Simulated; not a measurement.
All numbers below come from DFT PBE, scalar-relativistic, plane waves, PAW. Settings: cutoff 420 eV, Γ-centred meshes spaced at most about 0.3 Å⁻¹ (2π included), Gaussian smearing. No spin polarisation in the final relaxations.

Temperature and zero-point effects are left out.

Two forms of ScAl5N6 were relaxed alike.

A.

```
Sc Al N
1.0
     2.09820   -6.17270    0.00000
     2.09820    6.17270    0.00000
     0.00000    0.00000    4.19181
Sc Al N
1 5 6
Direct
  0.00000 0.00000 0.00000
  0.66725 0.33275 0.00000
  0.16918 0.83082 0.50000
  0.33275 0.66725 0.00000
  0.50000 0.50000 0.50000
  0.83082 0.16918 0.50000
  0.33437 0.66563 0.50000
  0.82562 0.17438 0.00000
  0.00000 0.00000 0.50000
  0.17438 0.82562 0.00000
  0.50000 0.50000 0.00000
  0.66563 0.33437 0.50000
```

B.

```
Sc Al N
1.0
     2.96012    0.00000    0.00000
     0.00000    2.96012    0.00000
     0.00000    0.00000   12.39007
Sc Al N
1 5 6
Direct
  0.50000 0.50000 0.50000
  0.00000 0.00000 0.67740
  0.50000 0.50000 0.83932
  0.00000 0.00000 0.00000
  0.50000 0.50000 0.16068
  0.00000 0.00000 0.32260
  0.00000 0.00000 0.83890
  0.50000 0.50000 0.00000
  0.00000 0.00000 0.16110
  0.50000 0.50000 0.32092
  0.00000 0.00000 0.50000
  0.50000 0.50000 0.67908
```

Question: Which placement of the atoms is lower in energy, and by how much?

Answer: B is lower, by 19 meV/atom. The two share one framework of sites and differ in which element sits where. A has Sc and Al ordered on rock salt sites, space group Cmmm (No. 65), 9.0 Å³/atom and a gap of 2.17 eV on its mesh; B has Sc and Al ordered on rock salt sites, space group P4/mmm (No. 123), 9.0 Å³/atom and a gap of 0.74 eV. Counting N atoms around Al and Sc (those within 1.25 times the shortest such distance or 1.15 times the sum of covalent radii), A and B both have Sc 6, Al 6. In A, around Sc lie 6 N at 2.10–2.15 Å and 12 Al at 2.94–2.97 Å; Al on a site of symmetry m2m has 6 N at 1.96–2.10 Å, 10 Al at 2.91–2.97 Å and 2 Sc at 2.94 Å; around N on a site of symmetry m2m lie 6 Al at 2.04–2.10 Å; 5 more sites not described. In B, around Sc lie 4 N at 2.09 Å, 2 N at 2.22 Å, 4 Sc at 2.96 Å and 8 Al at 3.04 Å; Al on a site of symmetry 4mm is surrounded by 6 N at 2.00–2.20 Å, 8 Al at 2.90–2.96 Å and 4 Sc at 3.04 Å; N on a site of symmetry 4mm is surrounded by 6 Al at 2.00–2.09 Å; 5 more sites not described. Both come from invented guesses. A third cell relaxed alike, in P-3m1, lies 22 meV/atom below the lower of the two.

Kohn–Sham gaps at this level usually fall short of measured ones. Cells relaxed within their symmetry can be saddle points.

Timing: 3 of the runs behind this (PBE cell relaxation; inputs of 12 atoms) needed 82 s to 2.4 min of wall time each, on one thread of Intel Xeon at 2.5 GHz (Skylake/Cascade Lake). Launch command: `dft run input.yaml --threads 1 --pin off --max-ram 2560MiB --backend cpu --events-out ev --progress --plain --runs-dir out`. The hosts were shared, and the program was a development build.
